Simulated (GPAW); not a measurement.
# CrB (Fm-3m) in GPAW: convergence with plane-wave cutoff (eV)

Aim: find how far plane-wave cutoff (eV) must go before the results for CrB settle, at LDA. This setting moves, with any that are tied to it; all else stays.

Everything below comes from runs of GPAW 26.7.0. Logs are shortened: lines on timing, memory, paths and dates and some standing lists are left out, and cuts for length are marked. The log counts tension as positive stress, the text compression.

## Step 1: The crystal as given

The structure is cubic, space group Fm-3m (No. 225). The conventional cell has a = 4.159 Å, b = 4.159 Å, c = 4.159 Å, α = 90.00°, β = 90.00°, γ = 90.00°. Cr (site symmetry m-3m) is surrounded by 6 B at 2.08 Å. B (site symmetry m-3m) has 6 Cr at 2.08 Å as nearest neighbours.

The cell was built by a generator and needn't be a form met in nature.

## Step 2: With plane-wave cutoff (eV) 300

The input, run.py:

```python
from ase.dft.bandgap import bandgap
from ase.io import read, write
from ase.units import GPa
from gpaw import GPAW, PW

atoms = read('CrB.xyz')
atoms.set_initial_magnetic_moments([3.0, 0.0])

calc = GPAW(mode=PW(300),
            xc='LDA',
            kpts={'size': (8, 8, 8), 'gamma': True},
            occupations={'name': 'fermi-dirac', 'width': 0.05},
            nbands=14,
            convergence={'density': 1e-05, 'energy': 1e-05},
            maxiter=100,
            txt='gpaw.txt')
atoms.calc = calc
energy = atoms.get_potential_energy()
forces = atoms.get_forces()
stress = atoms.get_stress()
calc.write('gs.gpw')
write('result.traj', atoms)
print(f'Energy: {energy:.6f} eV')
print('Forces (eV/A):')
print(forces.round(4))
print('Stress (GPa):', (stress / GPa).round(3))
print('Moments:', calc.get_magnetic_moments().round(3))
print('Fermi level:', round(calc.get_fermi_level(), 4), 'eV')
print(f'Gap: {bandgap(calc)[0]:.4f} eV, direct: {bandgap(calc, direct=True)[0]:.4f} eV')
```

The input, CrB.xyz:

```xyz
2
Lattice="0.0000000000 2.0796800000 2.0796800000 2.0796800000 0.0000000000 2.0796800000 2.0796800000 2.0796800000 0.0000000000" Properties=species:S:1:pos:R:3 pbc="T T T"
Cr     2.0796800000      2.0796800000      2.0796800000
B      0.0000000000      0.0000000000      0.0000000000
```

Potentials or basis: the program's PAW data sets (release 1.2.1) made for this functional, pw.

On the command line:

```sh
$ OMP_NUM_THREADS=1 python run.py
```

gpaw.txt:

```text
__  _  _
 | _ |_)|_||  |
 |__||  | ||/\| - 26.7.0

Input parameters:
  mode=PW(ecut=300.0),
  convergence={'density': 1e-05, 'energy': 1e-05},
  kpts=MonkhorstPack(size=(8, 8, 8), gamma=True),
  maxiter=100,
  nbands=14,
  occupations=Occupations(name='fermi-dirac', width=0.05),
  xc=XC(name='LDA')

Diagonalizing LCAO Hamiltonian
Converting LCAO to pw mode

              Cr

       B

Atoms  # Å, Bohr magnetons
|   | symbol |        x |        y |        z |    initial magnetic moments |
|---|--------|----------|----------|----------|-----------------------------|
| 0 |     Cr | 2.079680 | 2.079680 | 2.079680 | ( 0.0000,  0.0000,  3.0000) |
| 1 |      B | 0.000000 | 0.000000 | 0.000000 | ( 0.0000,  0.0000,  0.0000) |

Unit cell  # Å
| periodic |        x |        y |        z |  lengths |    angles |
|----------|----------|----------|----------|----------|-----------|
|      yes | 0.000000 | 2.079680 | 2.079680 | 2.941112 | 60.000000 |
|      yes | 2.079680 | 0.000000 | 2.079680 | 2.941112 | 60.000000 |
|      yes | 2.079680 | 2.079680 | 0.000000 | 2.941112 | 60.000000 |

Number of symmetries: 48
Symmetry operations  # r_c * U_cc + t_c -> r_c
|    | kind |            matrix            |
|----|------|------------------------------|
|  0 |  σ   |  1, 0, 0,  1, 0,-1,  1,-1, 0 |
|  1 |  C2  |  1, 0, 0,  1,-1, 0,  1, 0,-1 |
|  2 |  E   |  1, 0, 0,  0, 1, 0,  0, 0, 1 |
|  3 |  σ   |  1, 0, 0,  0, 0, 1,  0, 1, 0 |
|  4 |  C4  |  1, 0,-1,  1, 0, 0,  1,-1, 0 |
|  5 |  S6  |  1, 0,-1,  1,-1, 0,  1, 0, 0 |
|  6 |  σ   |  1, 0,-1,  0, 1,-1,  0, 0,-1 |
|  7 |  C3  |  1, 0,-1,  0, 0,-1,  0, 1,-1 |
|  8 |  S6  |  1,-1, 0,  1, 0, 0,  1, 0,-1 |
|  9 |  C4  |  1,-1, 0,  1, 0,-1,  1, 0, 0 |
| 10 |  C3  |  1,-1, 0,  0,-1, 1,  0,-1, 0 |
| 11 |  σ   |  1,-1, 0,  0,-1, 0,  0,-1, 1 |
| 12 |  σ   |  0, 1, 0,  1, 0, 0,  0, 0, 1 |
| 13 |  C4  |  0, 1, 0,  0, 1,-1, -1, 1, 0 |
| 14 |  C3  |  0, 1, 0,  0, 0, 1,  1, 0, 0 |
| 15 |  S6  |  0, 1, 0, -1, 1, 0,  0, 1,-1 |
| 16 |  C2  |  0, 1,-1,  1, 0,-1,  0, 0,-1 |
| 17 |  σ   |  0, 1,-1,  0, 1, 0, -1, 1, 0 |
| 18 |  S4  |  0, 1,-1,  0, 0,-1,  1, 0,-1 |
| 19 |  C4  |  0, 1,-1, -1, 1, 0,  0, 1, 0 |
| 20 |  C3  |  0, 0, 1,  1, 0, 0,  0, 1, 0 |
| 21 |  σ   |  0, 0, 1,  0, 1, 0,  1, 0, 0 |
| 22 |  S6  |  0, 0, 1,  0,-1, 1, -1, 0, 1 |
| 23 |  C4  |  0, 0, 1, -1, 0, 1,  0,-1, 1 |
| 24 |  S4  |  0, 0,-1,  1, 0,-1,  0, 1,-1 |
| 25 |  C3  |  0, 0,-1,  0, 1,-1,  1, 0,-1 |
| 26 |  C2  |  0, 0,-1,  0,-1, 0, -1, 0, 0 |
| 27 |  S6  |  0, 0,-1, -1, 0, 0,  0,-1, 0 |
| 28 |  S4  |  0,-1, 1,  1,-1, 0,  0,-1, 0 |
| 29 |  C4  |  0,-1, 1,  0, 0, 1, -1, 0, 1 |
| 30 |  C2  |  0,-1, 1,  0,-1, 0,  1,-1, 0 |
| 31 |  σ   |  0,-1, 1, -1, 0, 1,  0, 0, 1 |
| 32 |  C3  |  0,-1, 0,  1,-1, 0,  0,-1, 1 |
| 33 |  S6  |  0,-1, 0,  0, 0,-1, -1, 0, 0 |
| 34 |  S4  |  0,-1, 0,  0,-1, 1,  1,-1, 0 |
| 35 |  C2  |  0,-1, 0, -1, 0, 0,  0, 0,-1 |
| 36 |  C2  | -1, 1, 0,  0, 1, 0,  0, 1,-1 |
| 37 |  S6  | -1, 1, 0,  0, 1,-1,  0, 1, 0 |
| 38 |  S4  | -1, 1, 0, -1, 0, 1, -1, 0, 0 |
| 39 |  C3  | -1, 1, 0, -1, 0, 0, -1, 0, 1 |
| 40 |  S6  | -1, 0, 1,  0, 0, 1,  0,-1, 1 |
| 41 |  C2  | -1, 0, 1,  0,-1, 1,  0, 0, 1 |
| 42 |  C3  | -1, 0, 1, -1, 1, 0, -1, 0, 0 |
| 43 |  S4  | -1, 0, 1, -1, 0, 0, -1, 1, 0 |
| 44 |  C2  | -1, 0, 0,  0, 0,-1,  0,-1, 0 |
| 45 |  i   | -1, 0, 0,  0,-1, 0,  0, 0,-1 |
| 46 |  σ   | -1, 0, 0, -1, 1, 0, -1, 0, 1 |
| 47 |  C2  | -1, 0, 0, -1, 0, 1, -1, 1, 0 |

BZ-sampling:
  Number of BZ points: 512
  Number of IBZ points: 29

  Monkhorst-Pack size: [8, 8, 8]
  Monkhorst-Pack shift: [0.0625, 0.0625, 0.0625]

K-points  # in reciprocal-cell coordinates
|     |                                coordinates |     weight |
|-----|--------------------------------------------|------------|
|   0 | (  0.00000000,   0.00000000,   0.00000000) | 0.00195312 |
|   1 | (  0.12500000,   0.12500000,   0.00000000) | 0.01171875 |
|   2 | (  0.12500000,   0.12500000,   0.12500000) | 0.01562500 |
|   3 | (  0.25000000,   0.12500000,   0.12500000) | 0.02343750 |
|   4 | (  0.25000000,   0.25000000,   0.00000000) | 0.01171875 |
|   5 | (  0.25000000,   0.25000000,   0.12500000) | 0.04687500 |
|   6 | (  0.25000000,   0.25000000,   0.25000000) | 0.01562500 |
|   7 | (  0.37500000,   0.25000000,  -0.37500000) | 0.04687500 |
|   8 | (  0.37500000,   0.25000000,   0.12500000) | 0.04687500 |
|   9 | (  0.37500000,   0.25000000,   0.25000000) | 0.04687500 |
| ... |                                            |            |
|  28 | (  0.50000000,   0.50000000,   0.50000000) | 0.00781250 |

Plane wave coefficients: 222
Cutoff: 300.0 eV

Spin-components: 2 (collinear spins)
Bands:           14
Projectors:      11
Spin-degeneracy: 1
Datatype:        complex128

Parallelization:
  kpt:    1
  domain: 1
  band:   1

Density:
  Valence electrons: 9.0
  Components: 2
  Grid points: [12 12 12]
  Charge: 0.0  # |e|

Potential:
  Grid points: [12 12 12]

species:
  Cr:
    name:    Chromium
    Z:       24.0
    valence: 6
    core:    18
    charge:  0.0  # [|e|]
    compensation charges:
      type: gauss
      rc: 0.35  # [Å]
      lmax: 2
    cutoffs:
      filter: 2.14  # [Å]
      core: 3.04  # [Å]
    projectors
    | kind |    occ | energy [eV] | rcut [Å] |
    |------|--------|-------------|----------|
    |   4s |  1.000 |      -4.191 |    1.164 |
    |   4p |  0.000 |      -1.079 |    1.217 |
    |   3d |  5.000 |      -3.128 |    1.111 |
    |    s |        |      23.021 |    1.164 |
    |    p |        |      26.132 |    1.217 |
    |    d |        |      24.083 |    1.111 |

    Using partial waves for Cr as LCAO basis

  B:
    name:    Boron
    Z:       5.0
    valence: 3
    core:    2
    charge:  0.0  # [|e|]
    compensation charges:
      type: gauss
      rc: 0.20  # [Å]
      lmax: 2
    cutoffs:
      filter: 1.14  # [Å]
      core: 1.42  # [Å]
    projectors
    | kind |    occ | energy [eV] | rcut [Å] |
    |------|--------|-------------|----------|
    |   2s |  2.000 |      -9.383 |    0.635 |
    |   2p |  1.000 |      -3.714 |    0.635 |
    |    s |        |      17.828 |    0.635 |
    |    p |        |      23.498 |    0.635 |
    |    d |        |       0.000 |    0.635 |

    Using partial waves for B as LCAO basis

Reference energy: -29189.297646  # eV

eigensolver:
  PPCG
  Converge bands: occupied
  niter=2

density mixing:
  MSR1-Mixer
  Pratt-step length: 0.05
  Maximum mixing coefficient: 0.75
  Old densities: 10
  SVD Regularization: 0.005
  Good broyden scale: 1.0
  Trust region scale: 1.0
  Backstep threshold: 4.0
  History deletion threshold: 6.0
  Fourier metric: weight=20.0, sigma=0.015

occupation numbers:
  Fermi-Dirac:
    width: 0.0500  # eV

poisson solver:
  ecut: 2400.0  # eV

xc functional:
  name: None

convergence criteria:
- Maximum integral of absolute [dens]ity change: 1e-05 electrons / valence electron
- Maximum [total energy] change in last 3 cyles: 1e-05 eV / valence electron
- Maximum integral of absolute [eigenst]ate change: 4e-08 eV^2 / valence electron
maximum number of iterations: 100

SCF iterations
|iter     | |      energy | eigst |  dens |  magmom |
|---------|-|-------------|-------|-------|---------|
|iter:   1| |  -17.794276 | +0.15 |       |  +2.9955|
|iter:   2| |  -17.618691 | -2.03 | -0.42 |  +2.8956|
|iter:   3| |  -17.600832 | -1.73 | -0.48 |  +2.1228|
|iter:   4| |  -17.750061 | -2.83 | -0.80 |  +1.3931|
|iter:   5| |  -17.837195 | -2.76 | -1.02 |  +0.5429|
|iter:   6| |  -17.853419 | -2.96 | -1.43 |  -0.1366|
|iter:   7| |  -17.873755 | -2.94 | -1.32 |  -0.0314|
|iter:   8| |  -17.876036 | -3.84 | -1.76 |  +0.0665|
|iter:   9| |  -17.876165 | -4.42 | -2.34 |  +0.0328|
|iter:  10| |  -17.876205 | -5.22 | -2.89 |  +0.0123|
|iter:  11| |  -17.876210c| -5.96 | -3.36 |  +0.0033|
|iter:  12| |  -17.876211c| -7.34 | -3.97 |  +0.0014|
|iter:  13| |  -17.876211c| -7.77c| -4.32 |  +0.0004|
|iter:  14| |  -17.876211c| -7.99c| -4.93 |  +0.0000|
|iter:  15| |  -17.876211c| -8.92c| -5.69c|  -0.0000|

Converged in 15 steps
Energy contributions relative to reference atoms: (reference = -29189.297646)

Energy contributions:
  Kinetic:          -7.864203
  Coulomb:           3.234129
  Zero:              0.267623
  External:          0.000000
  Xc:              -13.507100
  Entropy:          -0.013321
  Spinorbit:         0.000000
  ----------------------------
  Free energy:     -17.882872
  Extrapolated:    -17.876211

dipole moment: (-6.427750, -6.427750, -6.427750)  # |e|*Ang

Total magnetic moment: (0.000000, 0.000000, -0.000015)

Local magnetic moments
|        x |        y |         z |
|----------|----------|-----------|
| 0.000000 | 0.000000 | -0.000014 |  # Cr   0
| 0.000000 | 0.000000 |  0.000001 |  # B    1

Fermi level: 10.745
Eigenvalues  # (at kpt = [0.000, 0.000, 0.000])
| band index |      eig [eV] | occ [0-1] |      eig [eV] | occ [0-1] |
|------------|---------------|-----------|---------------|-----------|
|          0 |        -0.905 |     1.000 |        -0.905 |     1.000 |
|          1 |         9.454 |     1.000 |         9.454 |     1.000 |
|          2 |         9.454 |     1.000 |         9.454 |     1.000 |
|          3 |         9.454 |     1.000 |         9.454 |     1.000 |
|          4 |        10.295 |     1.000 |        10.295 |     1.000 |
|          5 |        10.295 |     1.000 |        10.295 |     1.000 |
|          6 |        15.209 |     0.000 |        15.209 |     0.000 |
|          7 |        15.209 |     0.000 |        15.209 |     0.000 |
|          8 |        15.209 |     0.000 |        15.209 |     0.000 |
|          9 |        17.272 |     0.000 |        17.272 |     0.000 |
|         10 |        20.252 |     0.000 |        20.252 |     0.000 |
|         11 |        20.252 |     0.000 |        20.252 |     0.000 |
|         12 |        20.252 |     0.000 |        20.252 |     0.000 |
|         13 |        26.016 |     0.000 |        26.016 |     0.000 |

No gap
No difference between direct/indirect transitions

Forces  # eV/Ang
|        x |        y |       z |
|----------|----------|---------|
| -0.00000 | -0.00000 | 0.00000 |  # Cr   0
|  0.00000 |  0.00000 | 0.00000 |  # B    1

Stress tensor  # eV/Ang^3
|        x |         y |         z |
|----------|-----------|-----------|
| 0.118304 |  0.000000 |  0.000000 |
| 0.000000 |  0.118304 | -0.000000 |
| 0.000000 | -0.000000 |  0.118304 |

# Writing to gs.gpw (mode='')
```

It took 6.6 s on 1 thread of Arm Neoverse V2, shared host; peak memory 0.12 GiB.

Results:

```yaml
Free_energy: -17.8829 eV
Pressure: -19.0 GPa
Band_gap_on_the_k_mesh: none (metal or under the smearing width)
Net_moment: 0.00 μB per cell
```

## Step 3: With plane-wave cutoff (eV) 350

Edit run.py of step 2 so:

```diff
@@ -8,3 +8,3 @@
 
-calc = GPAW(mode=PW(300),
+calc = GPAW(mode=PW(350),
             xc='LDA',
```

CrB.xyz is that of step 2.

Potentials or basis: the program's PAW data sets (release 1.2.1) made for this functional, pw.

On the command line:

```sh
$ OMP_NUM_THREADS=1 python run.py
```

Wall time 8.3 s (1 thread of Arm Neoverse V2, shared host); peak memory 0.13 GiB.

Results:

| Item | Value |
| --- | --- |
| Free energy | -18.0148 eV |
| Pressure | -17.4 GPa |
| Band gap on the k mesh | none (metal or under the smearing width) |
| Net moment | 0.00 μB per cell |

## Step 4: With plane-wave cutoff (eV) 400

Edit run.py of step 3 so:

```diff
@@ -8,3 +8,3 @@
 
-calc = GPAW(mode=PW(350),
+calc = GPAW(mode=PW(400),
             xc='LDA',
```

CrB.xyz is that of step 3.

On the command line:

```sh
$ OMP_NUM_THREADS=1 python run.py
```

Wall time 8.6 s (1 thread of Arm Neoverse V2, shared host); peak memory 0.13 GiB.

What came out:

```
Free energy            : -18.0945 eV
Pressure               : -15.4 GPa
Band gap on the k mesh : none (metal or under the smearing width)
Net moment             : 0.00 μB per cell
```

## Step 5: With plane-wave cutoff (eV) 500

Edit run.py of step 4 so:

```diff
@@ -8,3 +8,3 @@
 
-calc = GPAW(mode=PW(400),
+calc = GPAW(mode=PW(500),
             xc='LDA',
```

CrB.xyz is that of step 4.

On the command line:

```sh
$ OMP_NUM_THREADS=1 python run.py
```

Wall time 9.9 s (1 thread of Arm Neoverse V2, shared host); peak memory 0.13 GiB.

What came out:

```yaml
Free_energy: -18.1394 eV
Pressure: -12.9 GPa
Band_gap_on_the_k_mesh: none (metal or under the smearing width)
Net_moment: 0.00 μB per cell
```

## Step 6: With plane-wave cutoff (eV) 600

Edit run.py of step 5 so:

```diff
@@ -8,3 +8,3 @@
 
-calc = GPAW(mode=PW(500),
+calc = GPAW(mode=PW(600),
             xc='LDA',
```

CrB.xyz is that of step 5.

Potentials or basis: the program's PAW data sets (release 1.2.1) made for this functional, pw.

On the command line:

```sh
$ OMP_NUM_THREADS=1 python run.py
```

Run time: 17 s. Hardware: 1 thread of Arm Neoverse V2, shared host; peak memory 0.14 GiB.

It converged, with:

| Item | Value |
| --- | --- |
| Free energy | -18.1471 eV |
| Pressure | -13.3 GPa |
| Band gap on the k mesh | none (metal or under the smearing width) |
| Net moment | 0.00 μB per cell |

## Step 7: With plane-wave cutoff (eV) 700

Edit run.py of step 6 so:

```diff
@@ -8,3 +8,3 @@
 
-calc = GPAW(mode=PW(600),
+calc = GPAW(mode=PW(700),
             xc='LDA',
```

CrB.xyz is that of step 6.

On the command line:

```sh
$ OMP_NUM_THREADS=1 python run.py
```

It took 17 s on 1 thread of Arm Neoverse V2, shared host; peak memory 0.14 GiB.

The run converged. Its results:

```
Free energy            : -18.1647 eV
Pressure               : -13.4 GPa
Band gap on the k mesh : none (metal or under the smearing width)
Net moment             : 0.00 μB per cell
```

## Step 8: With plane-wave cutoff (eV) 800

Edit run.py of step 7 so:

```diff
@@ -8,3 +8,3 @@
 
-calc = GPAW(mode=PW(700),
+calc = GPAW(mode=PW(800),
             xc='LDA',
```

CrB.xyz is that of step 7.

On the command line:

```sh
$ OMP_NUM_THREADS=1 python run.py
```

Run time: 18 s. Hardware: 1 thread of Arm Neoverse V2, shared host; peak memory 0.15 GiB.

Results (log left out):

* Free energy: -18.1776 eV
* Pressure: -13.2 GPa
* Band gap on the k mesh: none (metal or under the smearing width)
* Net moment: 0.00 μB per cell

## Step 9: With plane-wave cutoff (eV) 1000

Edit run.py of step 8 so:

```diff
@@ -8,3 +8,3 @@
 
-calc = GPAW(mode=PW(800),
+calc = GPAW(mode=PW(1000),
             xc='LDA',
```

CrB.xyz is that of step 8.

Potentials or basis: the program's PAW data sets (release 1.2.1) made for this functional, pw.

On the command line:

```sh
$ OMP_NUM_THREADS=1 python run.py
```

Wall time 35 s (1 thread of Arm Neoverse V2, shared host); peak memory 0.18 GiB.

It converged, with:

```
Free energy            : -18.1859 eV
Pressure               : -12.9 GPa
Band gap on the k mesh : none (metal or under the smearing width)
Net moment             : 0.00 μB per cell
```

## Step 10: With plane-wave cutoff (eV) 1200

Edit run.py of step 9 so:

```diff
@@ -8,3 +8,3 @@
 
-calc = GPAW(mode=PW(1000),
+calc = GPAW(mode=PW(1200),
             xc='LDA',
```

CrB.xyz is that of step 9.

On the command line:

```sh
$ OMP_NUM_THREADS=1 python run.py
```

Wall time 34 s (1 thread of Arm Neoverse V2, shared host); peak memory 0.19 GiB.

The run converged. Its results:

* Free energy: -18.1875 eV
* Pressure: -12.8 GPa
* Band gap on the k mesh: none (metal or under the smearing width)
* Net moment: 0.00 μB per cell

## Step 11: Result

```csv
plane-wave cutoff (eV),"energy less the tightest run, at zero smearing (meV/atom)",pressure (GPa),SCF cycles,CPU time (s),peak memory (GiB)
300,152.27,-18.95,15,6.6,0.12
350,86.29,-17.39,15,8.3,0.13
400,46.48,-15.42,15,8.6,0.13
500,24.03,-12.94,15,9.9,0.13
600,20.21,-13.26,15,17,0.14
700,11.38,-13.44,15,17,0.14
800,4.96,-13.21,15,18,0.15
1000,0.82,-12.92,15,35,0.18
1200,0.00,-12.85,15,34,0.19
```

Against the tightest run, the energy stays within 1 meV/atom from 1000 on; the pressure stays within 0.1 GPa from 1000 on. The tightest run that finished is the yardstick and may itself not be fully converged.

Caveats: the starting moments collapsed, and a magnetic state may lie lower.
